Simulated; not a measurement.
## Quadrupolar parameters in VO2 under strain

The cell is a structure deposited in the COD, relaxed with PBE at fixed cell and then changed (z compressed by 2 %, ions relaxed).

```
CELL_PARAMETERS angstrom
9.39000 0.00000 0.00000
0.00000 2.93000 0.00000
0.00000 0.00000 4.79220
ATOMIC_POSITIONS crystal
V 0.13735 0.25000 0.08001
V 0.86265 0.75000 0.91999
V 0.36265 0.75000 0.58001
V 0.63735 0.25000 0.41999
O 0.77088 0.25000 0.14119
O 0.22912 0.75000 0.85881
O 0.72912 0.75000 0.64119
O 0.27088 0.25000 0.35881
O 0.97091 0.25000 0.79217
O 0.02909 0.75000 0.20783
O 0.52909 0.75000 0.29217
O 0.47091 0.25000 0.70783
```

Atoms are numbered from 1 in the order listed; like atoms form one site, named after its first atom.

The numbers come from a DFT calculation (PBE, plane waves and PAW, scalar-relativistic, collinear spin, 420 eV cutoff, Γ-centred 4×12×8 k-points, Fermi–Dirac smearing 0.05 eV). Start moments as typed (μB): 1 on each V, none on the rest.

Conventions: |V_zz| ≥ |V_yy| ≥ |V_xx|, η = (V_xx − V_yy)/V_zz, C_Q = eQV_zz/h. ν_Q = 3|C_Q|/[2I(2I − 1)].

51V: I = 7/2, Q = -52.00 mb; 17O: I = 5/2, Q = -25.58 mb. Quadrupole moments are those of Pyykkö's year-2017 table.

```csv
site,atoms (order as listed),first shell,C_Q (MHz),η,ν_Q (MHz)
V,"1, 2, 3, 4",6 O at 1.83–2.08 Å,-3.56,0.07,0.254
O5,"5, 6, 7, 8",3 V at 1.83–2.00 Å,1.44,0.08,0.216
O9,"9, 10, 11, 12",3 V at 1.89–2.08 Å,0.659,0.78,0.099
```

At O5 V_zz stands upright on the plane through its three neighbours (within 4°).

The run finds no gap above 0.1 eV (a metal, or nearly one), so the gradients can move by 10 % or more with the k-mesh. Semilocal functionals can leave a metal where correlation in the d or f shell opens a gap in the real compound, and that would change the values at and beside V. All moments are parallel here, as the start or the cell imposes; many such compounds order antiparallel, where fields and spin densities carried over to other atoms largely cancel. The magnetic order is the one that the run reached from its start moments, not necessarily the measured one.

The relaxation (4 steps) took 2.1 min of wall time (8.4 min of CPU time) and 1.7 GiB at its peak, on 4 threads of Arm Neoverse V1 (aarch64; 8 cores open to the job, memory cap 8.0 GiB, no GPU), a shared host with a load of 0.3 a core.
